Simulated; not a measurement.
A 12-atom cell of SiGeO4 built on monoclinic HfO2 (relaxed group P2/c) was put through the program (plane waves). The starting cell comes from a relaxation with PBE.

Structure:
```xyz
12
Lattice="4.6567 -0.0549 0.3732 -0.0555 4.2517 -0.0067 -0.4197 0.0027 5.2304" Properties=species:S:1:pos:R:3 pbc="T T T"
Si    0.8643    2.1139    3.4816
Ge    3.0858    4.2127    4.6502
Si    3.3172    2.0856    2.1154
Ge    1.0957   -0.0132    0.9468
O     1.4997    3.2063    4.7343
O     2.3806    1.1545    3.3882
O     2.6818    0.9932    0.8627
O     1.8009    3.0450    2.2088
O     0.1425    1.1814    2.0769
O     4.1444    3.1768    0.9787
O     4.0390    3.0181    3.5201
O     0.0371    1.0227    4.6182
```

The log, with set-up remarks and timings taken out:
```
Functional definition: r2SCAN
Crystal: 12 atoms, lattice volume = 104.206 Å³
Basis set: ecut = 500 eV, 2645 PW (Γ)
Bands: 54, of which v1, the nominal top of the filled ones, is band 42 counted from 1 (41 counted from 0)
Symmetry: 2 space group operations
Space group: P-1 (ITA 2)
k-points: 76 of 144
preconditioner: auto → Resta (q_TF=auto, 2.632 Å⁻¹)  ε∞=3.3  [insulator: Δε(μ)=3.652 eV  σ=0.020 eV  ℏωp=33.3 eV]
relax step 1: F+E_penalty+E_count = -14439.22588738 eV  max|allowed force component| = 2.002e-1 eV/Å  Δτ_max = 0.0000 Å  P = -10.367 GPa  Ω = 104.206 Å³
relax step 2: F+E_penalty+E_count = -14439.33053957 eV  max|allowed force component| = 7.801e-2 eV/Å  Δτ_max = 0.0052 Å  P = -4.934 GPa  Ω = 102.077 Å³
relax step 3: F+E_penalty+E_count = -14439.36012585 eV  max|allowed force component| = 2.778e-2 eV/Å  Δτ_max = 0.0063 Å  P = +0.346 GPa  Ω = 100.283 Å³
relax step 4: F+E_penalty+E_count = -14439.36039806 eV  max|allowed force component| = 1.431e-2 eV/Å  Δτ_max = 0.0015 Å  P = +0.020 GPa  Ω = 100.392 Å³
relax step 5: F+E_penalty+E_count = -14439.36040664 eV  max|allowed force component| = 2.441e-2 eV/Å  Δτ_max = 0.0010 Å  P = +0.002 GPa  Ω = 100.395 Å³
relax step 6: F+E_penalty+E_count = -14439.36041705 eV  max|allowed force component| = 1.026e-2 eV/Å  Δτ_max = 0.0008 Å  P = -0.005 GPa  Ω = 100.393 Å³
relax step 7: F+E_penalty+E_count = -14439.36043356 eV  max|allowed force component| = 6.368e-4 eV/Å  Δτ_max = 0.0004 Å  P = +0.000 GPa  Ω = 100.396 Å³
relax step 8: F+E_penalty+E_count = -14439.35710935 eV  max|allowed force component| = 6.835e-4 eV/Å  Δτ_max = 0.0000 Å  P = +0.031 GPa  Ω = 100.396 Å³  (SCF on a basis re-selected at this cell)
SCF converged after 5 iterations
Free energy (F): -14439.357109 eV
Fermi energy:    12.124906 eV
--- Per-component energies (eV) ---
  E_band       = -155.834648
  E_kinetic    = 1757.254858
  E_local      = -6905.840631
  E_nonlocal   = 1278.571771
  E_hartree    = 2863.358238
  E_xc         = -834.951917
  E_vxc        = -1090.457710
  E_paw        = -6409.920698
  E_vpaw       = -987.751135
  E_vtau       = 65.663058
  E_ewald      = -6185.257058
  E_core_change = -2.579925
--- Forces (eV/Å), atoms counted from 1 ---
  atom   1  Si     0.00000      0.00001     0.00000
  atom   2  Ge      0.00001      0.00004    -0.00028
  atom   3  Si      0.00000    -0.00001      0.00000
  atom   4  Ge    -0.00001    -0.00004      0.00028
  atom   5  O       0.00055      0.00035    -0.00018
  atom   6  O       0.00012    -0.00064      0.00068
  atom   7  O     -0.00055    -0.00035      0.00018
  atom   8  O     -0.00012      0.00064    -0.00068
  atom   9  O       0.00024    -0.00066    -0.00067
  atom  10  O       0.00055      0.00040      0.00024
  atom  11  O     -0.00024      0.00066      0.00067
  atom  12  O     -0.00055    -0.00040    -0.00024
--- Stress (GPa, compression-positive) ---
        0.033651      -0.002323       0.000431
       -0.002322       0.031092      -0.000247
        0.000430      -0.000244       0.029352
  P = ⅓ Tr σ = 0.0314 GPa (0.314 kbar)
--- Relaxed structure (7 steps of the walk, 7 accepted, 1 SCFs on fresh bases) ---
  F+E_penalty+E_count = -14439.35710935 eV   max|allowed force component| = 6.835e-4 eV/Å
  cell:  # Å, volume = 100.3959 Å³
    - [4.603619, -0.047076, 0.369212]
    - [-0.048413, 4.197426, -0.006061]
    - [-0.414049, 0.002684, 5.162979]
  atoms:
    - { symbol: Si, position: [0.250000, 0.500000, 0.648924] }
    - { symbol: Ge, position: [0.750000, 0.999999, 0.837742] }
    - { symbol: Si, position: [0.750000, 0.500000, 0.351076] }
    - { symbol: Ge, position: [0.250000, 0.000001, 0.162258] }
    - { symbol: O, position: [0.410255, 0.759459, 0.876958] }
    - { symbol: O, position: [0.570749, 0.277665, 0.608633] }
    - { symbol: O, position: [0.589745, 0.240541, 0.123042] }
    - { symbol: O, position: [0.429251, 0.722335, 0.391367] }
    - { symbol: O, position: [0.070748, 0.277665, 0.391367] }
    - { symbol: O, position: [0.910255, 0.759459, 0.123042] }
    - { symbol: O, position: [0.929252, 0.722335, 0.608633] }
    - { symbol: O, position: [0.089745, 0.240541, 0.876958] }
```

Task: Write the input file that gave this output.

Result:
```yaml
crystal:
  # lattice and atoms as above
kpoints:
  mp_grid: { grid: [6, 6, 4] }
hamiltonian:
  xc: r2scan
scf:
  occupations: { method: fermi_dirac, width: 0.02 }
relax:
  f_tol: 0.005
  cell: {}
```
The relax steps with a changing cell volume need the relax block with cell. The term E_vtau belongs to a meta-GGA, which reads the kinetic-energy density. Keys that only write grids to files are left aside. Not every key shows in the log; this is the file that was used, less any keys that only write grids.

It took 16 s on 1 × NVIDIA H100 80GB HBM3 with 2 threads of AMD EPYC 7R13 Processor (Zen 3), with other jobs on the host; peak host memory 1.3 GiB.

The structure was generated, not taken from experiment, and needn't be the ground state; spin polarisation is off.
